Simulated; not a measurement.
Heating and cooling a random packing of Ga₂Ag

A packing of 24 atoms, thrown in at random and pushed apart as soft spheres with like charges further apart (8 Ag, 16 Ga) went through Langevin stages in a fixed cell of 18.97 Å³/atom, at one k point, without spin and with a Fermi–Dirac width of kT (0.05 eV at least). Method: DFT PBE, scalar-relativistic, plane waves, PAW.

```csv
thermostat (K),duration (fs),friction (1/fs),cutoff (eV),mean T (K),mean P (GPa),mean square displacement (Å²)
1000,72,0.030,320,986,7.0,0.06
1000,354,0.030,420,889,5.9,0.33
720,258,0.030,420,677,5.6,0.15
500,276,0.030,420,514,3.8,0.12
300,312,0.030,420,293,3.2,0.06
```

Means run over the second half of a stage; pressure includes the kinetic part; displacements count from the stage's start, the atoms' common shift taken off. In so short a run the atoms moved about a bond length or less in the hot stages, so this is an annealed packing, not a quenched equilibrium liquid.

Cell and atoms were then relaxed on coarser meshes and computed once more: Settings: cutoff 420 eV, Γ-centred mesh 4×5×4 on the computed 24-atom cell, Gaussian smearing of 0.10 eV; no spin polarisation.

Q: What structure is left?

A: One draw of many: 19.13 Å³/atom with no gap on the mesh, 0.04 eV/atom above the elements' standard states (static lattices, no corrections for gases) (a random packing after short dynamics, relaxed).

Counting as bonded all pairs within 1.3 times the summed covalent radii:

```
atom → neighbour mean count mean length (Å) spread (Å)
         Ag → Ag        2.50             2.94        0.12
         Ag → Ga        7.62             2.88        0.19
         Ga → Ag        3.81             2.88        0.19
         Ga → Ga        4.88             2.91        0.16
```

Angles between all pairs of such bonds at an atom (mean ± spread): 97 ± 33° at Ag, 98 ± 33° at Ga.

```
Ga Ag
1.0
     8.65278   -0.13039    0.20939
    -0.10928    6.71057    0.73700
     0.20600    0.68807    7.99214
Ga Ag
16 8
Cartesian
  5.7938 2.4039 3.8665
  1.2186 3.0647 4.5736
  3.7880 6.0548 8.1062
  3.3166 2.7169 2.7280
  0.5119 0.6484 5.6451
  2.2084 2.3971 7.2534
  0.9755 6.0541 0.9701
  7.8695 5.1986 5.4899
  3.2666 0.8555 4.7107
  7.8874 4.3936 2.9282
  7.1104 7.0024 8.7351
  0.9113 0.7746 2.6616
  7.2696 2.2409 1.1852
  4.6816 4.6884 5.1722
  4.8351 2.2776 6.9933
  4.0881 0.5206 1.5483
  5.1274 4.6365 2.3046
  1.8663 5.0400 6.4174
  7.4968 2.6152 6.1602
  6.0795 4.5635 7.6391
  1.1805 3.3368 1.2372
  2.4743 5.2866 3.5096
  5.8047 6.9993 6.2162
  6.6339 6.8070 3.4843
```

The final mesh leaves forces up to 0.26 eV/Å and stresses up to 1.3 GPa: the relaxation ran on a coarser mesh, so the cell's shape, its bonds and its energy belong partly to that mesh.

Cost: 6 runs of about 53 core-minutes in all (earlier runs that led there not counted), on Intel Xeon Platinum 8488C (Sapphire Rapids) (shared hosts).